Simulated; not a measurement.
Computed with an electronic-structure code, DFT PBE, scalar-relativistic, plane waves, PAW. All cells share a 420 eV cutoff and Γ-centred k meshes spaced at most about 0.3 Å⁻¹ (about 0.25 or finer for metals, 2π included). No spin polarisation.

Each guess is relaxed in cell and atoms at zero pressure, on a coarse mesh first where it starts far from rest and then on a converged one. The steps can't lower the symmetry of the start, but it can rise. Energies are static (0 K, no zero-point motion).

Two unrelaxed guesses for Lu3NbF:

Guess 1.

Space group Pm-3m (No. 221). a = 4.302 Å, b = 4.302 Å, c = 4.302 Å, α = 90.00°, β = 90.00°, γ = 90.00°
```csv
atom,site,symmetry,x,y,z
Lu,3d,4/mm.m,0.0000,0.0000,0.5000
Nb,1a,m-3m,0.0000,0.0000,0.0000
F,1b,m-3m,0.5000,0.5000,0.5000
```

Guess 2.

Space group Pm-3m (No. 221). a = 4.691 Å, b = 4.691 Å, c = 4.691 Å, α = 90.00°, β = 90.00°, γ = 90.00°
```csv
atom,site,symmetry,x,y,z
Lu,3c,4/mm.m,0.5000,0.5000,0.0000
Nb,1a,m-3m,0.0000,0.0000,0.0000
F,1b,m-3m,0.5000,0.5000,0.5000
```

**Question.** Do they relax into the same structure? If not, which is lower?

**Answer.** No. Guess 2 ends lower, by 0.99 eV/atom. Guess 1: Pm-3m at 15.9 Å³/atom → Pm-3m at 31.1 Å³/atom; Guess 2: Pm-3m at 20.6 Å³/atom → Pm-3m (antiperovskite type) at 21.3 Å³/atom. Counting Lu or Nb atoms around F (for each partner element, those within 1.25 times its shortest distance or 1.15 times the sum of covalent radii, where it is the nearest in units of that sum or under 1.3; the shortest distance is added where it exceeds 1.18 times the sum of covalent radii), the end of guess 1 has F 12 from 3.8 Å and the end of guess 2 has F 6. End of guess 1. Conventional cell: a = 5.379 Å. Lu is surrounded by 2 Nb at 2.69 Å, 4 F at 3.80 Å and 8 Lu at 3.80 Å; around Nb lie 6 Lu at 2.69 Å; around F lie 12 Lu at 3.80 Å (long against the sum of covalent radii). End of guess 2. Conventional cell: a = 4.741 Å. Lu has 2 F at 2.37 Å, 4 Nb at 3.35 Å and 8 Lu at 3.35 Å; Nb has 12 Lu at 3.35 Å; F is surrounded by 6 Lu at 2.37 Å.

Ends held by symmetry can be saddle points. A magnetic state wasn't ruled out in cells without spin, among them Pm-3m at 21.3 Å³/atom, Pm-3m at 31.1 Å³/atom.
